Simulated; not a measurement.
A crystal relaxed with r2SCAN has space group Fm-3m (No. 225) and a = 6.119 Å.

```csv
atom,site,x,y,z
Te,4a,0.0000,0.0000,0.0000
Xx,8c,0.2500,0.7500,0.7500
```

r2SCAN gives a direct gap of 0.27 eV at Γ. A second conduction valley, at L, lies only 14 meV higher, so their order isn't settled. With HSE06 the gap is 0.89 eV and direct, at Γ. Meshes: r2SCAN 8×8×8, HSE06 6×6×6.

**Question.** Which element is Xx?
A. Au
B. Ag
C. Cu
D. Li

**Answer.** C. Xx is Cu: Cu2Te built on the antifluorite prototype. Around Te lie 8 Cu at 2.65 Å; around Cu lie 4 Te at 2.65 Å.

These are computed values for a spin-unpolarised cell that may be hypothetical; none is a measurement.

No spin-orbit coupling is included; it can move band edges with weight on the heavy atoms by tenths of an eV.

The meshes of the hybrids are coarse, so their gaps aren't converged to the digits shown.

Timing: 6 timed runs behind this (inputs of 3 atoms) needed 1.6 to 92 s of wall time each (median 4.2 s), on 2 threads (processor not recorded). Of these: r2SCAN single point, 4.4 s; HSE06 single point, 92 s. This isn't a like-for-like benchmark. The program was a development build.
